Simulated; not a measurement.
The computed numbers are results of PBEsol, scalar-relativistic (no spin polarisation) in a plane-wave PAW code at 420 eV, Γ-centred 12×12×10 mesh, 0.05 eV Gaussian smearing; PAW files: the program's generated set soft_2.

The calculation on XB2, where X is one element, gave:

- Space group: P6/mmm (No. 191)
- Conventional cell: a = 2.976 Å, b = 2.976 Å, c = 3.288 Å, α = 90.00°, β = 90.00°, γ = 120.00°
- Volume: 8.41 Å³/atom
- Band gap: zero (metallic)
- Density of states at the Fermi level: 0.39 states/(eV·atom)
- Formation energy from the elements (0 K, uncorrected): 0.38 eV/atom (unstable against the elements)
- Bulk modulus (Birch–Murnaghan): 182 GPa

Sites: X on 1a, B on 2d.

Problem. Which element is X?
A. Cu
B. Ga
C. Zn
D. Co

Solution. A. X is Cu, so the compound is CuB2.

This is a trial structure made by placing the elements on a prototype's sites, so it needn't be the stable form.

The cell is a metal with an odd number of electrons, and spin polarisation wasn't tried.

Wall time of the runs with 3 atoms in the input, where recorded: PBEsol single point, 6.2 s; PBEsol fixed-volume relaxation (4 runs), 6.2 to 7 s each. They ran on 4 threads (processor not recorded). This isn't a like-for-like benchmark. The program was a development build.
